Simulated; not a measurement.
**Sb (hcp type): a single-point run**

Wanted: a converged single-point run for Sb (hcp type), and a check of what comes out. The structure is shown as the input types it.

Program: an electronic-structure code. Level of theory: DFT, PBEsol, PAW with the program's default frozen-core files, scalar-relativistic. These are calculated values, not measurements.

## (1) The starting structure

It takes space group P6_3/mmc (No. 194, hexagonal). Conventional cell: a = 3.402 Å, b = 3.402 Å, c = 5.212 Å, α = 90.00°, β = 90.00°, γ = 120.00°. Sb (site symmetry -6m2) is surrounded by 12 Sb at 3.26 to 3.40 Å.

Coordinates:

```
Sb
1.0
     3.40245    0.00000    0.00000
    -1.70122    2.94661    0.00000
     0.00000    0.00000    5.21174
Sb
2
Direct
  0.33333 0.66667 0.25000
  0.66667 0.33333 0.75000
```

## (2) The run

input.yaml reads:

```yaml
crystal:
  lattice:
    - [3.4024476881, 0.0, 0.0]
    - [-1.7012238441, 2.9466061329, 0.0]
    - [0.0, 0.0, 5.2117419701]
  atoms:
    - { symbol: Sb, position: [0.3333333333, 0.6666666667, 0.25] }
    - { symbol: Sb, position: [0.6666666667, 0.3333333333, 0.75] }
kpoints:
  mp_grid: { grid: [13, 13, 7] }
  band_path:
    path:
      - [0.0, 0.0, 0.0]
      - [0.5, 0.0, 0.0]
      - [0.3333333333, 0.3333333333, 0.0]
      - [0.0, 0.0, 0.0]
      - [0.0, 0.0, 0.5]
      - [0.5, 0.0, 0.5]
      - [0.3333333333, 0.3333333333, 0.5]
      - [0.0, 0.0, 0.5]
      - [0.5, 0.0, 0.5]
    npoints: 8
scf:
  occupations: { method: fermi_dirac, width: 0.1 }
  convergence: { dr2_threshold: 1.0e-14 }
  max_iter: 50
hamiltonian:
  xc: pbesol
  pseudopotentials: { kind: paw }
output:
  forces: true
  stress: true
  eigenvalues: true
  populations: true
```

Started as:

```sh
$ dft run input.yaml --threads 1 --pin off --max-ram 2048MiB --backend cpu --events-out ev --progress --plain --runs-dir out
```

What happens when this is run?

The program finished normally. Convergence says nothing about whether the input makes sense.

Look at the input: scf.convergence.dr2_threshold is 1.0e-14. What could go wrong: threshold needlessly tight. Once met, so tight a threshold does no harm; it costs cycles.

The test: delete scf.convergence.dr2_threshold (the default then holds).

Of two timed runs behind this (inputs of 2 atoms), the shorter took 5.5 s of wall time and the longer 6.5 s, on one thread of Arm Neoverse V2. The hosts were shared, so the times are rough. The program was a development build.
